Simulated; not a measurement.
**Electric field gradients in InP3 under strain**

The cell is a structure deposited in the COD, relaxed with PBE at fixed cell and then changed (z stretched by 2 %, ions relaxed).

```
CELL_PARAMETERS angstrom
3.72450 2.15034 3.36090
-3.72450 2.15034 3.36090
0.00000 -4.30068 3.36090
ATOMIC_POSITIONS crystal
In 0.27187 0.27187 0.27187
In 0.72813 0.72813 0.72813
P 0.79647 0.24372 0.79647
P 0.79647 0.79647 0.24372
P 0.24372 0.79647 0.79647
P 0.20353 0.75628 0.20353
P 0.75628 0.20353 0.20353
P 0.20353 0.20353 0.75628
```

Atom numbers follow the list; atoms alike are taken as one site, whose name carries the number of the first.

Level of theory: DFT, PBE, plane waves and PAW, scalar-relativistic, 420 eV cutoff, Γ-centred 9×9×9 k-points, Fermi–Dirac smearing 0.05 eV.

V_zz is the principal component of the electric field gradient with the largest magnitude, η = (V_xx − V_yy)/V_zz and C_Q = eQV_zz/h.

¹¹³In: I = 9/2, Q = 761.0 mb. Quadrupole moments are those of Pyykkö's year-2017 table.

```tsv
site	atoms (order as listed)	first shell	V_zz (10²¹ V/m²)	η	C_Q (MHz)
In	1, 2	6 P at 2.65–2.92 Å	5.57	0.00	103
P	3, 4, 5, 6, 7, 8	2 P at 2.21 Å, 1 In at 2.65 Å; also 1 In at 2.92 Å	-4.57	0.94	–
```

An axis of threefold or higher order runs through In, so V_zz lies along it and η is zero. The structure holds P–P bonds (2.21 Å).

P has no stable isotope with a ground-state quadrupole moment in the table, so no C_Q is given.

With no gap above 0.1 eV, as in a metal, the gradients can converge slowly in k. Without spin–orbit coupling (the program notes it for In) the gradients can shift by some per cent, and by up to a factor of two, as the program warns. Where η is near 1 the sign of V_zz means little.

The relaxation (4 steps) took 76 s of wall time (74 s of CPU time) and 0.77 GiB at its peak, on 1 thread of Intel Xeon Platinum 8488C (Sapphire Rapids) (x86_64; 16 cores open to the job, memory cap 3.0 GiB, no GPU), a shared host with a load of 0.3 a core.
